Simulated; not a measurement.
The cell of PrPb5 is invented: species swapped into a database cell of MgCd5 (P-62m, No. 189), with Pr on the Mg sites and Pb on the Cd sites. Lengths were set from tabulated atomic sizes, so they are only a guess.

```
Pr Pb
1.0
     5.72670    0.00000    0.00000
    -2.86335    4.95947    0.00000
     0.00000    0.00000    6.14756
Pr Pb
1 5
Direct
  0.00000 0.00000 0.50000
  0.00000 0.33177 0.00000
  0.66823 0.66823 0.00000
  0.33177 0.00000 0.00000
  0.66667 0.33333 0.50000
  0.33333 0.66667 0.50000
```

The calculation used DFT PBE, scalar-relativistic, plane waves, PAW, and for the lanthanide a 4f-in-core norm-conserving potential. Cutoff 660 eV, Gaussian smearing, Γ-centred meshes. Cell and atoms relax first on a coarse mesh, the cell is then made exact in the group found at 0.06 to 0.08 Å, and last on a converged mesh; the steps can't lower the symmetry of their start. No spin polarisation.

A guess keeps its type if space group and coordination stay and the shape of the cell changes little (axis ratios within about 15 %, angles within 6°); the volume may change.

Q: Does it keep its structure type, or change into something else?

A: It keeps its type. The symmetry stays P-62m (No. 189). The volume per atom grows by 7.8 %, from 29.1 to 31.4 Å³. The shortest distance goes from 3.29 Å (Pb–Pb) to 3.48 Å (Pb–Pb). The ratio c/a of the conventional cell changes by a factor of 0.88. Counting neighbours within 15 % of an atom's shortest distance, the start has Pb 12, Pr 12 and the end Pb 12, Pr 12.

The last run used a 6×6×6 mesh for its 6-atom cell and Gaussian smearing of 0.10 eV. These runs have no spin–orbit coupling, which can matter for Pb. A structure relaxed within its symmetry needn't be a true minimum. Another cell of the same search, in P6/mmm, lies 39 meV/atom lower, so this cell isn't the stable form at this level.

The lanthanide is trivalent by construction, without f bands, f moments or other valences.

Time and hardware: 3 of the runs behind this (PBE cell relaxation; inputs of 6 atoms) took 32 s to 2.1 min of wall time each, on one thread of Intel Xeon Platinum 8488C (Sapphire Rapids). Launch command: `dft run input.yaml --threads 1 --pin off --max-ram 2816MiB --backend cpu --events-out ev --progress --plain --runs-dir out`. The hosts were shared, so the times are rough. The program was a development build.
